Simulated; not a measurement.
An input (plane waves, PAW) for BiPd (zincblende structure) that has something wrong with it:

```yaml
crystal:
  lattice:
    - [0.0, 3.0750945668, 3.0750945668]
    - [3.0750945668, 0.0, 3.0750945668]
    - [3.0750945668, 3.0750945668, 0.0]
  atoms:
    - { symbol: Pd, position: [0.0, 0.0, 0.0] }
    - { symbol: Bi, position: [0.25, 0.25, 0.25] }
basis:
  ecutwfc: 500
  ecutrho_ratio: 4
kpoints:
  mp_grid: { grid: [10, 10, 10] }
hamiltonian:
  xc: r2scan
scf:
  occupations: { method: fixed }
  max_iter: 50
output:
  forces: true
  stress: true
```

Launched as:
```sh
dft run input.yaml --threads 2 --pin off --max-ram 2662MiB --backend cpu --events-out ev --progress --plain --runs-dir out
```

Problem. What is wrong with it?

Solution. Fixed occupations whatever the gap. Against the sound input: scf.occupations: {"method": "gaussian", "width": 0.05} → {"method": "fixed"} (the cap on iterations is only a precaution).

What the program printed:

```
Error: inconsistent input (scf.occupations.method, magnetization): a σ = 0 step fill (method: fixed, or a smearing width below the step floor) cannot realise an odd electron count (33) without a locked total moment — the per-k integer fill puts the same N_el/2 bands in each spin channel; set magnetization.spin_polarized: true with magnetization.spin_locking.lock_magnetization: hard and an odd magnetization.initial_magnetization (the unpaired electron then fills one channel), or use a smearing method with a finite width, such as fermi_dirac
```

The input was refused before any iteration. It ran for 0.14 s on 2 threads of Arm Neoverse V2 (shared host), peak memory 0.087 GiB. The run before the change (r²SCAN, 500 eV, 10×10×10 mesh) gave:

| run | P (GPa) | gap on the mesh (eV) | cell moment (μB) | largest force component (eV/Å) |
| --- | --- | --- | --- | --- |
| sound | 0.0 | metal | – | 0.000 |

This is a trial structure; measured cells of the compound in the Crystallography Open Database are in space groups Cmc21, P63/mmc.
